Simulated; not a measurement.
# LaI2 (MoSi2 type): zero-pressure volume and bulk modulus with BLYP + D3(BJ)

An exercise on one series of results from a longer session: the logs are not shown, and one member is left open.

Program: an electronic-structure code. Level of theory: DFT BLYP + D3(BJ), scalar-relativistic, plane waves, PAW. These are calculated values, not measurements.

2 further runs of the same task are left out: 1 that didn't finish, 1 set aside as unsound or not needed.

## The structure to begin with

It takes space group I4/mmm (No. 139, tetragonal). Conventional cell: a = 3.915 Å, b = 3.915 Å, c = 14.023 Å, α = 90.00°, β = 90.00°, γ = 90.00°. La (site symmetry 4/mmm) has 8 I at 3.35 Å as nearest neighbours. I (site symmetry 4mm) is surrounded by 4 La at 3.35 Å.

Structure file:

```cif
data_structure
_symmetry_space_group_name_H-M 'P 1'
_symmetry_Int_Tables_number 1
_cell_length_a 7.5379
_cell_length_b 7.5379
_cell_length_c 7.5379
_cell_angle_alpha 149.900
_cell_angle_beta 149.900
_cell_angle_gamma 43.089
_cell_volume 107.44
loop_
_atom_site_label
_atom_site_type_symbol
_atom_site_fract_x
_atom_site_fract_y
_atom_site_fract_z
_atom_site_occupancy
La1 La 0.00000 0.00000 0.00000 1
I1 I 0.36551 0.36551 0.00000 1
I2 I 0.63449 0.63449 0.00000 1
```

At PBE, an earlier run found 1.32 GPa for this cell of 35.815 Å³/atom (8×8×8 mesh), a metal on this mesh.

The first run:

File input.yaml:

```yaml
crystal:
  lattice:
    - [-1.9573229483, 1.9573229483, 7.0112651678]
    - [1.9573229483, -1.9573229483, 7.0112651678]
    - [1.9573229483, 1.9573229483, -7.0112651678]
  atoms:
    - { symbol: La, position: [0.0, 0.0, 0.0] }
    - { symbol: I, position: [0.3655108962, 0.3655108962, 0.0] }
    - { symbol: I, position: [0.6344891038, 0.6344891038, 0.0] }
basis:
  ecutwfc: 420
  ecutrho_ratio: 4
kpoints:
  mp_grid: { grid: [8, 8, 8] }
hamiltonian:
  xc: blyp
  dispersion: d3bj
scf:
  occupations: { method: gaussian, width: 0.05 }
output:
  forces: true
  stress: true
  eigenvalues: true
relax:
  f_tol: 0.02
  max_steps: 40
  cell: { stress_tol: 0.2, fix: [volume] }
```

Run with:

```
$ dft run input.yaml --threads 4 --pin off --max-ram 6144MiB --backend cpu --events-out ev --progress --plain --runs-dir out
```

Steps of the session up to this table: At the given cell; Stepping to 35.583 Å³/atom; Stepping to 34.413 Å³/atom; Stepping to 34.575 Å³/atom; Volume × 0.98 of the new zero; Volume × 1.02 of the new zero; Volume × 0.96 of the new zero; Volume × 1.04 of the new zero.

One of the session's tables, all rows but one given; the rest of the session is left out.

It belongs to the step «Energy and pressure against volume». 

```
volume (Å³/atom)  energy (meV/atom)  pressure (GPa)
          33.192               5.69            1.41
          33.883               1.32            0.65
          34.575               0.00           -0.02
          35.266                  ?               ?
          35.958               5.03           -1.10
```

**Question.** Estimate the row for volume (Å³/atom) = 35.266.

Worked estimate for «energy (meV/atom)». A straight line through the neighbours (34.575, 0.00) and (35.958, 5.03) gives 0.00 + (5.03 − 0.00) × (35.266 − 34.575) / (35.958 − 34.575) = 2.51; a parabola fitted to 3 rows on both sides gives 1.24.

**Answer.** energy (meV/atom): 1.37; pressure (GPa): -0.61. In «energy (meV/atom)» the line misses by +1.14 and the parabola by -0.13.

Run times: 9 of the runs behind this (inputs of 3 atoms) took 9.3 to 34 s of wall time each (median 11 s), on 4 threads of Arm Neoverse V2. Of these: PBE fixed-volume relaxation, 34 s. The hosts were shared, so the times are rough. The program was a development build.
